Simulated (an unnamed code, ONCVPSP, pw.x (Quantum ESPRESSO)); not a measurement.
**From atom to crystal: ONCV potential for hafnium (Hf)**

| Item | Value |
| --- | --- |
| Element | Hf (Z = 72) |
| Generator | ONCVPSP 4.0.1.1 (patched build) |
| Type | optimised norm-conserving Vanderbilt (ONCV) |
| Functional | PBEsol |
| Relativity | scalar-relativistic |
| Frozen core | [Kr] 4d10 4f14 |
| Valence charge | 12 |
| Reference configuration | 5s2 5p6 5d2 6s1 6p1 |
| Partial waves | 5s+6s: rc 1.95 bohr, ncon 3, nbas 7, qcut 7.4 1/bohr, 2 projectors; 5p+6p: rc 2.55 bohr, ncon 4, nbas 7, qcut 4.3 1/bohr, 2 projectors; 5d: rc 3.20 bohr, ncon 3, nbas 7, qcut 5.1 1/bohr, 3 projectors, debl 1.4 Ha |
| Local potential | polynomial inside 1.30 bohr (lpopt 5, dvloc0 4 Ha) |
| Core correction | Teter function, fcfact 5.25, rcfact 1 |

Atomic tests: cutoffs needed: 17 Ha and 20 Ha (the cutoffs (Ha) at which the residual kinetic energy of the hardest occupied pseudo-wave falls to 1 and 0.1 mHa per electron); ghost test: no bound ghost flagged; no localised positive-energy state flagged; largest excitation error: +1.4 meV (all-electron minus pseudo) for 5s2 5p6 5d2 6s2 6p0, out of 4 test configurations.

Crystal test: fcc Hf in pw.x 7.5, no spin, 13³ k-points, Fermi–Dirac smearing 0.01 Ry, cutoffs 50/200 Ry. The reference is all-electron LAPW (unnamed code) with the same functional, mesh and smearing; V0 and B0 come from Birch–Murnaghan fits to the pressures at five volumes. Errors are pseudo minus all-electron; Δ is the rms difference of the E(V) curves that follow from these fits, minima aligned, over ±6 % about the mean V0. Mesh and smearing are coarse, so the numbers serve the comparison and aren't converged zero-temperature values; the lattice is a test structure that the element need not adopt.

| V (Å³/atom) | P all-electron (GPa) | P pseudo (GPa) |
| --- | --- | --- |
| 20.541 | 6.17 | 4.42 |
| 21.081 | 2.98 | 1.51 |
| 21.622 | 0.13 | -1.11 |
| 22.163 | -2.43 | -3.48 |
| 22.703 | -4.73 | -5.62 |

All-electron: a0 = 4.424 Å (V0 = 21.65 Å³/atom), B0 = 107.7 GPa.

Pseudopotential: mean pressure error (GPa): -1.28; a0 (Å): 4.406; a0 error (%): -0.40; B0 error (%): -4.2; Δ (meV/atom): 6.2. The largest radius (3.20 bohr) exceeds half the bond length (2.95 bohr), so the spheres overlap, which is one possible source of error among others.

Question: At the middle volume, how do free energy and pressure move when the wave cutoff is lowered (ecutrho kept at four times it)?

Answer:

```tsv
cutoff (Ry)	shift of F (meV/atom)	shift of P (GPa)
22	+1045.7	-21.13
30	+177.2	-6.40
40	+13.8	-0.70
```

The run at the middle volume (84 k-points, 7 iterations) took about 23 s on one core of a shared host (Neoverse-N1, 64 threads, 124 GiB, load 59).
